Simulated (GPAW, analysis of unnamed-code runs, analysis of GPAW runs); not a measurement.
# Cd vacancy in CdTe: charge-transition level against experiment (GPAW), part 2 of 4

How near does this set-up come to the measured charge-transition level? Subject: Cd vacancy in CdTe. Set-up: LDA, plane waves 500 eV, 32-site cell, LDA lattice, k: the single point 1/4 1/4 1/4 then 2x2x2 shifted, dielectric constants 7.1 and 10.2 (handbook). The model is a cell of 32 host atoms with 1 Cd taken out. The level is the Fermi energy at which two charge states have equal formation energy, after a correction for the images of the charge. A local or semilocal functional is the cheapest first rung.

GPAW 26.7.0; LDA, plane waves 500 eV, 32-site cell, LDA lattice, k: the single point 1/4 1/4 1/4 then 2x2x2 shifted, dielectric constants 7.1 and 10.2 (handbook).

So far: Starting point; Relaxation, charge −1.

### Step 2. Relaxation, charge −1 (continued)

Level of this step: GPAW plane-wave PAW DFT, LDA; relaxation of all atoms of a defect supercell (GPAW).

Relaxation path (22 of 24):

```
step  energy less that of the first step (eV)
   0                                   0.0000
   1                                  -0.2987
   2                                  -1.0515
   3                                  -1.0914
   4                                  -1.1158
   5                                  -1.1528
   7                                  -1.2028
   8                                  -1.2145
   9                                  -1.2331
  10                                  -1.2578
  11                                  -1.2751
  12                                  -1.2823
  13                                  -1.2851
  14                                  -1.2874
  15                                  -1.2909
  16                                  -1.2937
  18                                  -1.2952
  19                                  -1.2955
  20                                  -1.2960
  21                                  -1.2964
  22                                  -1.2965
  23                                  -1.2966
```

The atoms that moved most (Å):

```
atom      dx      dy      dz  length
Te18  -0.213   0.155  -0.071   0.273
Te22   0.225  -0.134  -0.061   0.269
Te21   0.134   0.074   0.185   0.240
Te27  -0.109  -0.181   0.077   0.225
 Cd1   0.045   0.098  -0.155   0.189
 Cd7  -0.164  -0.084  -0.025   0.186
 Cd6  -0.102   0.138  -0.012   0.172
 Cd9   0.053  -0.150   0.025   0.161
```

The relaxed structure:

```xyz
31
Lattice="-6.3903 6.3903 -6.3903 6.3903 6.3903 6.3903 6.3903 -6.3903 -6.3903" Properties=species:S:1:pos:R:3 pbc="T T T"
Cd    0.0682    0.0827   -0.0587
Cd    6.4509   -3.0911   -3.2354
Cd    6.3316    0.0757    0.0939
Cd    6.3463    3.1407    3.1481
Cd    3.1980   -3.1855   -6.3877
Cd    3.1318    0.0793   -3.1361
Cd    3.1236    6.3381    3.1514
Cd   -0.0694   -0.0498   -6.4590
Cd    0.0621    3.1374   -3.1339
Cd    0.0767    6.3342    0.0816
Cd    6.3467    3.2978   -3.1266
Cd   -3.1960    3.2003   -6.3853
Cd   -3.1056    6.4758   -3.2432
Cd    3.2028    3.1936   -6.3846
Cd    3.2863    6.3343   -3.1403
Te    4.8171   -4.7761   -4.7753
Te    4.7961   -1.5620   -1.5868
Te    4.6489    1.7758    1.4586
Te    4.8087    4.8129    4.7948
Te    1.5908   -1.5720   -4.7851
Te    1.7503    1.7623   -1.4508
Te    1.7580    4.6453    1.4618
Te    7.9755    1.6007   -1.5948
Te   -1.5919    1.5927   -4.7750
Te   -1.5757    4.8126   -1.5963
Te    4.8206    1.6045   -4.7704
Te    4.6380    4.6451   -1.4385
Te   -4.7831    4.8285   -4.7787
Te    1.5873    1.6002   -7.9951
Te    1.5980    4.8072   -4.7779
Te    1.6030    7.9747   -1.6049
```

Neighbours of the ideal centre at the end:

```csv
atom,distance (Å)
Te21,2.499
Te27,2.501
Te18,2.501
Te22,2.511
Cd1,4.412
Cd6,4.421
Cd3,4.425
Cd13,4.425
Cd10,4.426
Cd9,4.432
Cd8,4.435
Cd11,4.440
Cd15,4.441
Cd2,4.449
Cd7,4.451
Cd4,4.455
```

This step gave:

```yaml
total_moment: 1.0000 μB
```

From the first step to the last the energy fell by 1.297 eV, and the largest move was 0.27 Å (Te18 and 1 other atom alike). Judged within 0.08 Å, the space group went from P1 to I-43m.

### Step 3. Single point, charge −1

The relaxed structure is kept, and the final numbers are taken at the final level and k-points.

This step: GPAW plane-wave PAW DFT, LDA; single point of a defect supercell.

Input file run.py:

```python
import numpy as np
from ase.io import read, write
from ase.parallel import parprint, world
from gpaw import GPAW, PW

atoms = read('POSCAR')
magmoms = np.zeros(len(atoms))
magmoms[[20, 21, 17, 26]] = 1 / 4
atoms.set_initial_magnetic_moments(magmoms)
calc = GPAW(mode=PW(500),
            xc='LDA',
            kpts={'size': (2, 2, 2), 'gamma': False},
            charge=-1,
            occupations={'name': 'fermi-dirac', 'width': 0.01, 'fixmagmom': True},
            nbands=147,
            convergence={'density': 1e-05, 'bands': 144},
            maxiter=150,
            symmetry={'point_group': False},
            txt='gpaw.txt')
atoms.calc = calc
energy = atoms.get_potential_energy()
forces = atoms.get_forces()
parprint(f'Energy: {energy:.6f} eV, largest force {np.linalg.norm(forces, axis=1).max():.4f} eV/A')
calc.write('gs.gpw')
write('final.xyz', atoms)
parprint('Moments:', atoms.get_magnetic_moments().round(3))
for s in range(calc.get_number_of_spins()):
    parprint('Levels (eV), spin', s, calc.get_eigenvalues(kpt=0, spin=s)[-16:].round(3))
field = calc.get_electrostatic_potential()
if world.rank == 0:
    np.save('potential.npy', field)
field = calc.get_pseudo_density()
if world.rank == 0:
    np.save('density.npy', field)
field = calc.get_pseudo_density(spin=0) - calc.get_pseudo_density(spin=1)
if world.rank == 0:
    np.save('spin.npy', field)
```

Input file POSCAR:

```
Cd Te
 1.0000000000000000
    -6.3903124363873216    6.3903124363873198   -6.3903124363873252
     6.3903124363873172    6.3903124363873198    6.3903124363873252
     6.3903124363873225   -6.3903124363873207   -6.3903124363873243
 Cd  Te 
  15  16
Direct
  0.0110679181501781  0.0118078076386916  0.0099323977711304
  0.0112880951781411  0.2628789025141464  0.7578864121607800
 -0.0014240140979936  0.5013301073916107  0.4880617162379640
[... 2 atom lines left out ...]
  0.2515814298602404  0.2512509162866046  0.4904204804063900
[... 1 atom line left out ...]
  0.5014773709267454 -0.0093255988018155  0.4999469324548620
  0.4906849494784149  0.2503423292561899  0.2500671165780137
  0.4892230319128819  0.5016092971836217 -0.0003875326949427
  0.5026608482723813  0.7546132811193461  0.7412175902431744
[... 1 atom line left out ...]
  0.7604468159223916  0.2636943532533511  0.0107659853387221
[... 4 atom lines left out ...]
  0.0248163453005836  0.5026894892820071  0.2496223182949417
[... 2 atom lines left out ...]
  0.2514008580945425  0.2748354634429882  0.2504644766484763
  0.2490880204755491  0.5010128592100577  0.0231734365845372
[... 4 atom lines left out ...]
  0.4760045796320487  0.7263434951271406  0.4754484831914795
[... 3 atom lines left out ...]
  0.7495435712542186  0.7493958319989951  0.2510032061760652
```

Command:

```
OMP_NUM_THREADS=1 mpirun -n 4 gpaw python run.py > stdout
```

The log of the run:

```text
__  _  _
 | _ |_)|_||  |
 |__||  | ||/\| - 26.7.0

Input parameters:
  mode=PW(ecut=500.0),
  charge=-1,
  convergence={'density': 1e-05, 'bands': 144},
  kpts=MonkhorstPack(size=(2, 2, 2), gamma=False),
  maxiter=150,
  nbands=147,
  occupations=Occupations(name='fermi-dirac', width=0.01, fixmagmom=True),
  symmetry=Symmetry(point_group=False),
  xc=XC(name='LDA')

Diagonalizing LCAO Hamiltonian
Converting LCAO to pw mode

                                    Te
                                 Cd

                                       Cd
                             Te
                          Cd
                              Te  Te
                                    Te
                     TCd             Cd
                  Cd       Te    Cd       Te
                                       Cd
                        Cd      Te
             Te             TCd
                   Te             Te
                                    Cd
                Cd       Te    Cd

                     Cd   Te   Te
                            Cd

Atoms  # Å, Bohr magnetons
|    | symbol |         x |         y |         z |    initial magnetic moments |
|----|--------|-----------|-----------|-----------|-----------------------------|
|  0 |     Cd |  0.068199 |  0.082712 | -0.058743 | ( 0.0000,  0.0000,  0.0000) |
|  1 |     Cd |  6.450875 | -3.091118 | -3.235387 | ( 0.0000,  0.0000,  0.0000) |
|  2 |     Cd |  6.331623 |  0.075689 |  0.093889 | ( 0.0000,  0.0000,  0.0000) |
|  3 |     Cd |  6.346268 |  3.140722 |  3.148075 | ( 0.0000,  0.0000,  0.0000) |
|  4 |     Cd |  3.198021 | -3.185519 | -6.387738 | ( 0.0000,  0.0000,  0.0000) |
|  5 |     Cd |  3.131828 |  0.079316 | -3.136052 | ( 0.0000,  0.0000,  0.0000) |
|  6 |     Cd |  3.123624 |  6.338105 |  3.151421 | ( 0.0000,  0.0000,  0.0000) |
|  7 |     Cd | -0.069373 | -0.049814 | -6.459008 | ( 0.0000,  0.0000,  0.0000) |
|  8 |     Cd |  0.062143 |  3.137389 | -3.133871 | ( 0.0000,  0.0000,  0.0000) |
|  9 |     Cd |  0.076676 |  6.334205 |  0.081629 | ( 0.0000,  0.0000,  0.0000) |
| 10 |     Cd |  6.346667 |  3.297763 | -3.126557 | ( 0.0000,  0.0000,  0.0000) |
| 11 |     Cd | -3.196032 |  3.200317 | -6.385334 | ( 0.0000,  0.0000,  0.0000) |
| 12 |     Cd | -3.105605 |  6.475784 | -3.243201 | ( 0.0000,  0.0000,  0.0000) |
| 13 |     Cd |  3.202837 |  3.193564 | -6.384636 | ( 0.0000,  0.0000,  0.0000) |
| 14 |     Cd |  3.286293 |  6.334272 | -3.140253 | ( 0.0000,  0.0000,  0.0000) |
| 15 |     Te |  4.817096 | -4.776077 | -4.775285 | ( 0.0000,  0.0000,  0.0000) |
| 16 |     Te |  4.796074 | -1.562006 | -1.586766 | ( 0.0000,  0.0000,  0.0000) |
| 17 |     Te |  4.648923 |  1.775762 |  1.458594 | ( 0.0000,  0.0000,  0.2500) |
| 18 |     Te |  4.808747 |  4.812866 |  4.794751 | ( 0.0000,  0.0000,  0.0000) |
| 19 |     Te |  1.590835 | -1.571997 | -4.785084 | ( 0.0000,  0.0000,  0.0000) |
| 20 |     Te |  1.750301 |  1.762268 | -1.450792 | ( 0.0000,  0.0000,  0.2500) |
| 21 |     Te |  1.757964 |  4.645293 |  1.461793 | ( 0.0000,  0.0000,  0.2500) |
| 22 |     Te |  7.975450 |  1.600653 | -1.594829 | ( 0.0000,  0.0000,  0.0000) |
| 23 |     Te | -1.591870 |  1.592733 | -4.775015 | ( 0.0000,  0.0000,  0.0000) |
| 24 |     Te | -1.575742 |  4.812637 | -1.596317 | ( 0.0000,  0.0000,  0.0000) |
| 25 |     Te |  4.820629 |  1.604519 | -4.770425 | ( 0.0000,  0.0000,  0.0000) |
| 26 |     Te |  4.638008 |  4.645115 | -1.438520 | ( 0.0000,  0.0000,  0.2500) |
| 27 |     Te | -4.783145 |  4.828474 | -4.778743 | ( 0.0000,  0.0000,  0.0000) |
| 28 |     Te |  1.587330 |  1.600228 | -7.995119 | ( 0.0000,  0.0000,  0.0000) |
| 29 |     Te |  1.597966 |  4.807190 | -4.777853 | ( 0.0000,  0.0000,  0.0000) |
| 30 |     Te |  1.603045 |  7.974702 | -1.604933 | ( 0.0000,  0.0000,  0.0000) |

Unit cell  # Å
| periodic |         x |         y |         z |   lengths |     angles |
|----------|-----------|-----------|-----------|-----------|------------|
|      yes | -6.390312 |  6.390312 | -6.390312 | 11.068346 | 109.471221 |
|      yes |  6.390312 |  6.390312 |  6.390312 | 11.068346 | 109.471221 |
|      yes |  6.390312 | -6.390312 | -6.390312 | 11.068346 | 109.471221 |

Number of symmetries: 1
Symmetry operations  # r_c * U_cc + t_c -> r_c
|   | kind |            matrix            |
|---|------|------------------------------|
| 0 |  E   |  1, 0, 0,  0, 1, 0,  0, 0, 1 |

BZ-sampling:
  Number of BZ points: 8
  Number of IBZ points: 4

  Monkhorst-Pack size: [2, 2, 2]
  Monkhorst-Pack shift: [0, 0, 0]

K-points  # in reciprocal-cell coordinates
|   |                                coordinates |     weight |
|---|--------------------------------------------|------------|
| 0 | (  0.25000000,  -0.25000000,  -0.25000000) | 0.25000000 |
| 1 | (  0.25000000,  -0.25000000,   0.25000000) | 0.25000000 |
| 2 | (  0.25000000,   0.25000000,  -0.25000000) | 0.25000000 |
| 3 | (  0.25000000,   0.25000000,   0.25000000) | 0.25000000 |

Plane wave coefficients: 26548
Cutoff: 500.0 eV

Spin-components: 2 (collinear spins)
Bands:           147
Projectors:      170
Spin-degeneracy: 1
Datatype:        complex128

Density:
  Valence electrons: 276.0
  Components: 2
  Grid points: [60 60 60]
  Charge: -1.0  # |e|

Potential:
[...]
rc: 0.36  # [Å]
      lmax: 2
    cutoffs:
      filter: 2.09  # [Å]
      core: 3.17  # [Å]
    projectors
    | kind |    occ | energy [eV] | rcut [Å] |
    |------|--------|-------------|----------|
    |   5s |  2.000 |     -15.337 |    1.180 |
    |   5p |  4.000 |      -6.113 |    1.196 |
    |    s |        |      11.875 |    1.180 |
    |    p |        |      21.098 |    1.196 |
    |    d |        |       0.000 |    1.238 |

    Using partial waves for Te as LCAO basis

Reference energy: -5234739.438070  # eV

eigensolver:
  PPCG
  Converge bands: 144
  niter=2

density mixing:
  MSR1-Mixer
  Pratt-step length: 0.05
  Maximum mixing coefficient: 0.75
  Old densities: 10
  SVD Regularization: 0.005
  Good broyden scale: 1.0
  Trust region scale: 1.0
  Backstep threshold: 4.0
  History deletion threshold: 6.0
  Fourier metric: weight=20.0, sigma=0.015

occupation numbers:
  Fixed magnetic moment: 1.000
  Fermi-Dirac:
    width: 0.0100  # eV

poisson solver:
  ecut: 4000.0  # eV
  uniform background charge: -1.0  # electrons

xc functional:
  name: None

convergence criteria:
- Maximum integral of absolute [dens]ity change: 1e-05 electrons / valence electron
- Maximum [total energy] change in last 3 cyles: 0.0005 eV / valence electron
- Maximum integral of absolute [eigenst]ate change: 4e-08 eV^2 / valence electron
maximum number of iterations: 150

SCF iterations
|iter     | |      energy | eigst |  dens |  magmom |
|---------|-|-------------|-------|-------|---------|
|iter:   1| |  -96.865369 | -0.22 |       |  +0.9982|
|iter:   2| |  -96.210746 | -1.60 | -1.25 |  +0.9983|
|iter:   3| |  -94.023992 | -1.13 | -1.30 |  +0.9993|
|iter:   4| |  -93.735893 | -1.63 | -1.57 |  +0.9996|
|iter:   5| |  -93.627245 | -2.16 | -1.88 |  +0.9998|
|iter:   6| |  -93.606081c| -2.92 | -2.19 |  +1.0000|
|iter:   7| |  -93.605984c| -3.46 | -2.77 |  +1.0000|
|iter:   8| |  -93.604976c| -3.70 | -2.91 |  +1.0000|
|iter:   9| |  -93.604944c| -3.96 | -3.44 |  +1.0000|
|iter:  10| |  -93.604936c| -4.04 | -3.78 |  +1.0000|
|iter:  11| |  -93.604928c| -4.10 | -4.01 |  +1.0000|
|iter:  12| |  -93.604932c| -4.14 | -4.45 |  +1.0000|
|iter:  13| |  -93.604935c| -4.14 | -4.87 |  +1.0000|
|iter:  14| |  -93.604935c| -4.09 | -5.24c|  +1.0000|
|iter:  15| |  -93.604935c| -4.13 | -5.50c|  +1.0000|
|iter:  16| |  -93.604934c| -3.95 | -5.67c|  +1.0000|
|iter:  17| |  -93.604934c| -3.78 | -5.95c|  +1.0000|
|iter:  18| |  -93.604935c| -3.11 | -6.47c|  +1.0000|
|iter:  19| |  -93.604935c| -3.02 | -6.78c|  +1.0000|
|iter:  20| |  -93.604935c| -3.26 | -6.97c|  +1.0000|
|iter:  21| |  -93.604935c| -3.60 | -7.25c|  +1.0000|
|iter:  22| |  -93.604935c| -3.98 | -7.45c|  +1.0000|
|iter:  23| |  -93.604935c| -4.34 | -7.78c|  +1.0000|
[...]
|iter:  27| |  -93.604935c| -5.85 | -9.07c|  +1.0000|
|iter:  28| |  -93.604935c| -6.16 | -9.22c|  +1.0000|
|iter:  29| |  -93.604935c| -6.48 | -9.59c|  +1.0000|
|iter:  30| |  -93.604935c| -6.75 | -9.73c|  +1.0000|
|iter:  31| |  -93.604935c| -6.98 | -9.97c|  +1.0000|
|iter:  32| |  -93.604935c| -7.24 |-10.18c|  +1.0000|
|iter:  33| |  -93.604935c| -7.50c|-10.23c|  +1.0000|

Converged in 33 steps
Energy contributions relative to reference atoms: (reference = -5234739.438070)

Energy contributions:
  Kinetic:         281.898733
  Coulomb:        -248.036043
  Zero:              3.383063
  External:          0.000000
  Xc:             -130.845677
  Entropy:          -0.010021
  Spinorbit:         0.000000
  ----------------------------
  Free energy:     -93.609945
  Extrapolated:    -93.604935

dipole moment: (-153.159770, -150.740985, -60.250156)  # |e|*Ang

Total magnetic moment: (0.000000, 0.000000, 1.000000)

Local magnetic moments
|        x |        y |        z |
|----------|----------|----------|
| 0.000000 | 0.000000 | 0.004825 |  # Cd   0
| 0.000000 | 0.000000 | 0.004609 |  # Cd   1
| 0.000000 | 0.000000 | 0.004738 |  # Cd   2
| 0.000000 | 0.000000 | 0.004759 |  # Cd   3
| 0.000000 | 0.000000 | 0.002339 |  # Cd   4
| 0.000000 | 0.000000 | 0.004803 |  # Cd   5
| 0.000000 | 0.000000 | 0.004777 |  # Cd   6
| 0.000000 | 0.000000 | 0.004809 |  # Cd   7
| 0.000000 | 0.000000 | 0.004760 |  # Cd   8
| 0.000000 | 0.000000 | 0.004739 |  # Cd   9
[...]
Fermi levels: 4.443, 3.364
Eigenvalues  # (at kpt = [0.250, -0.250, -0.250])
| band index |      eig [eV] | occ [0-1] |      eig [eV] | occ [0-1] |
|------------|---------------|-----------|---------------|-----------|
|          0 |        -7.727 |     1.000 |        -7.706 |     1.000 |
|        ... |               |           |               |           |
|        131 |         2.776 |     1.000 |         2.800 |     1.000 |
|        132 |         2.781 |     1.000 |         2.805 |     1.000 |
|        133 |         2.865 |     1.000 |         2.890 |     1.000 |
|        134 |         2.919 |     1.000 |         2.955 |     1.000 |
|        135 |         2.927 |     1.000 |         2.963 |     1.000 |
|        136 |         2.975 |     1.000 |         3.036 |     1.000 |
|        137 |         3.300 |     1.000 |         3.347 |     0.838 |
|        138 |         3.304 |     1.000 |         3.353 |     0.740 |
|        139 |         5.638 |     0.000 |         5.659 |     0.000 |
|        140 |         6.032 |     0.000 |         6.049 |     0.000 |
|        141 |         6.038 |     0.000 |         6.054 |     0.000 |
|        142 |         6.042 |     0.000 |         6.058 |     0.000 |
|        143 |         6.099 |     0.000 |         6.110 |     0.000 |
|        144 |         6.130 |     0.000 |         6.142 |     0.000 |
|        145 |         6.527 |     0.000 |         6.533 |     0.000 |
|        146 |         6.640 |     0.000 |         6.653 |     0.000 |

Gap: 2.115 eV
Transition (v -> c):
  (s=1, k=3, n=138, [0.25, 0.25, 0.25]) -> (s=0, k=3, n=139, [0.25, 0.25, 0.25])
No difference between direct/indirect transitions

Forces  # eV/Ang
|        x |        y |        z |
|----------|----------|----------|
[...]
| -0.00028 | -0.01495 |  0.00718 |  # Te  26
| -0.02000 | -0.00025 |  0.01780 |  # Te  27
| -0.01186 | -0.00977 |  0.00414 |  # Te  28
| -0.00773 |  0.01960 |  0.00620 |  # Te  29
| -0.02027 |  0.00905 | -0.00789 |  # Te  30

# Writing to gs.gpw (mode='')
```

Read from the output:

```
total moment : 1.000 μB
```

(Continued in part 3 of 4.)

[Logs are printed without paths, hosts, clocks, repeated set-up lines and the standing remarks that a program may print on its own settings, such as how far it seeks lower states.]

[Hosts, paths, dates, database ids (printed as entryN), source tags and the programs' standing remarks are cut or masked in the printed files.]

[For some hosts the program warned that the k-mesh of the response run may be too coarse for force constants and the static dielectric constant; such warnings are not shown here.]
